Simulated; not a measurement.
## A relaxed cell of Hg$_{5}$Se against its rivals

Atoms and cell were relaxed at zero pressure (3.7 % in volume from the start). The relaxed cell:

```xyz
6
Lattice="0.0000 4.2551 4.2551 4.2551 0.0000 4.2551 4.2551 4.2551 0.0000" Properties=species:S:1:pos:R:3 pbc="T T T"
Se    0.0000    0.0000    0.0000
Hg    5.3200    5.3200    5.3200
Hg    5.3200    3.1902    3.1902
Hg    3.1902    3.1902    5.3200
Hg    3.1902    5.3200    3.1902
Hg    2.1275    2.1275    2.1275
```

Space group F-43m (No. 216); conventional cell a = 8.510 Å, b = 8.510 Å, c = 8.510 Å, α = 90.00°, β = 90.00°, γ = 90.00°.

Computed with plane-wave PAW DFT: r2SCAN, 500 eV cutoff, 7×7×7 Γ-centred mesh, gaussian occupations of width 0.053 eV. Spin: none; no U, no spin-orbit coupling.

Problem. Where does it lie against the elements?

Solution. 0.231 eV an atom at 0 K against the elements' lowest computed crystals and the free molecules of gases, with no empirical correction.

Problem. Does it lie on the convex hull?

Solution. Among the phases that we computed and relaxed alike, the lowest mixture with other formulas is 67 % Hg + 33 % HgSe (shares of atoms). The cell lies 322 meV an atom above it, so it would gain by splitting into them.

The start was: a known structure type with other elements put in, at an estimated volume. An invented cell need not be a known compound.

Caveats: differences under 20 meV an atom lie within the error of meshes and cutoff; the relaxation keeps the start's symmetry, so a distorted cell may lie lower; no dispersion correction, which matters between weakly bound layers; no spin-orbit coupling, which can move compounds of heavy elements by tens of meV.

The run behind this (6 atoms in its input) needed 2 min of wall time on 2 threads of Arm Neoverse V1, with a peak memory of 0.84 GiB. Launch command: `dft run input.yaml --threads 2 --pin off --max-ram 3584MiB --backend cpu --events-out ev --progress --plain --runs-dir out`. The host was shared, and the program was a development build.
